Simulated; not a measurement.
## Two states of MnO

```xyz
4
Lattice="4.4532 2.2266 2.2266 2.2266 4.4532 2.2266 2.2266 2.2266 4.4532" Properties=species:S:1:pos:R:3 pbc="T T T"
Mn    0.0000    0.0000    0.0000
Mn    4.4532    4.4532    4.4532
O     2.2266    2.2266    2.2266
O     6.6798    6.6798    6.6798
```

Method: r2SCAN, with U_eff = 3.82 eV on Mn d (all-electron-ortho-atomic projectors); PAW, plane waves to 500 eV, 7×7×7 Γ-centred mesh, fermi-dirac occupations (width 0.1 eV), atoms fixed.

State A: Mn1 up, Mn2 up (collinear spin). State B: Mn1 up, Mn2 down (collinear spin).

Q: Compare the two self-consistent states.

A: State B is lower by 21.2 meV an atom at zero smearing.

```csv
state,free energy (meV/atom),largest moment in a small sphere (μB),net moment (μB/cell),gap on mesh (eV),pressure (GPa),largest force (eV/Å)
A,21.1,4.34,10.00,0.74,3.9,0.00
B,0.0,4.31,0.00,2.47,2.0,0.00
```

Origin: a known structure type with other elements, at an estimated volume, so it need not be a known compound. Caveats: an odd or shifted mesh can miss the band edges, so this level's true gap may be smaller.

Run times: of two timed runs behind this (inputs of 4 atoms), the shorter took 38 s of wall time and the longer 48 s, on one thread of Arm Neoverse V2. Launch command: `dft run input.yaml --threads 1 --pin off --max-ram 2560MiB --backend cpu --events-out ev --progress --plain --runs-dir out`. The hosts were shared with other jobs. The program was a development build.
